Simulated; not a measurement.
Method: DFT PBE, scalar-relativistic, plane waves, PAW. All cells share a 420 eV cutoff and Γ-centred k meshes spaced about 0.3 Å⁻¹ or finer (0.25 for metals, 2π included). No spin polarisation.

These are static total energies at zero pressure.

Compare these two cells of Hg2TeF2, each relaxed at this level.

1.

```yaml
crystal:
  lattice:
    - [7.15968, 0.00000, 0.00000]
    - [0.00000, 8.45573, 0.00000]
    - [0.00000, 0.00000, 3.31317]
  atoms:
    - { symbol: Hg, position: [0.15264, 0.66832, 0.00000] }
    - { symbol: Hg, position: [0.84736, 0.33167, 0.00000] }
    - { symbol: Hg, position: [0.65264, 0.83168, 0.00000] }
    - { symbol: Hg, position: [0.34736, 0.16833, 0.00000] }
    - { symbol: Te, position: [0.50000, 0.50000, 0.00000] }
    - { symbol: Te, position: [0.00000, 0.00000, 0.00000] }
    - { symbol: F, position: [0.40854, 0.85412, 0.50000] }
    - { symbol: F, position: [0.59146, 0.14588, 0.50000] }
    - { symbol: F, position: [0.90854, 0.64588, 0.50000] }
    - { symbol: F, position: [0.09146, 0.35412, 0.50000] }
```

2.

```yaml
crystal:
  lattice:
    - [5.23482, 0.00000, 0.00000]
    - [0.00000, 5.23482, 0.00000]
    - [0.00000, 0.00000, 9.92039]
  atoms:
    - { symbol: Hg, position: [0.00000, 0.00000, 0.21022] }
    - { symbol: Hg, position: [0.50000, 0.50000, 0.71022] }
    - { symbol: Hg, position: [0.50000, 0.50000, 0.28978] }
    - { symbol: Hg, position: [0.00000, 0.00000, 0.78978] }
    - { symbol: Te, position: [0.00000, 0.00000, 0.50000] }
    - { symbol: Te, position: [0.50000, 0.50000, 0.00000] }
    - { symbol: F, position: [0.78967, 0.21033, 0.00000] }
    - { symbol: F, position: [0.21033, 0.78967, 0.00000] }
    - { symbol: F, position: [0.28967, 0.28967, 0.50000] }
    - { symbol: F, position: [0.71033, 0.71033, 0.50000] }
```

Problem. Which form is favoured at zero pressure, and by what margin per atom?

Solution. Cell 2 is lower, by 64 meV/atom. Cell 1 has space group Pbam (No. 55), 20.1 Å³/atom and no gap on its mesh; cell 2 has space group P4_2/mnm (No. 136), 27.2 Å³/atom and a gap of 0.77 eV. The shortest distance is 2.42 Å (Hg–F) in cell 1 and 2.14 Å (Te–F) in cell 2. The lower one is the more open, so pressure narrows the difference. In cell 1, Hg is surrounded by 2 F at 2.42 Å, 2 Te at 2.87–3.01 Å and 2 F at 2.93 Å; Te has 4 Hg at 2.87–3.01 Å, 2 Te at 3.31 Å and 8 F at 3.48–3.58 Å; F is surrounded by 2 Hg at 2.42 Å, 1 F at 2.79 Å, 2 Hg at 2.93 Å, 2 Hg at 3.16 Å, 2 F at 3.31 Å and 4 Te at 3.48–3.58 Å. In cell 2, around Hg lie 2 F at 2.60 Å and 1 Te at 2.87 Å; Te is surrounded by 2 F at 2.14 Å and 2 Hg at 2.87 Å; F has 1 Te at 2.14 Å and 2 Hg at 2.60 Å. Both come from trial cells of a structure search, whose lowest cell (R3m, 26.2 Å³/atom) lies 95 meV/atom below the lower of the two.

These runs have no spin–orbit coupling, which can matter for Hg and Te. Kohn–Sham gaps at this level usually fall short of measured ones. The missing spin–orbit coupling can work the other way here. Cells relaxed within their symmetry can be saddle points. Some types were kept out of the candidates beforehand, so the set may lack a known form.

Timing: 3 of the runs behind this (PBE cell relaxation; inputs of 5 to 10 atoms) took 3.4 to 13 min of wall time each, on one thread of Arm Neoverse V2. Launch command: `dft run input.yaml --threads 1 --pin off --max-ram 2560MiB --backend cpu --events-out ev --progress --plain --runs-dir out`. The hosts were shared, so the times are rough. The program was a development build.
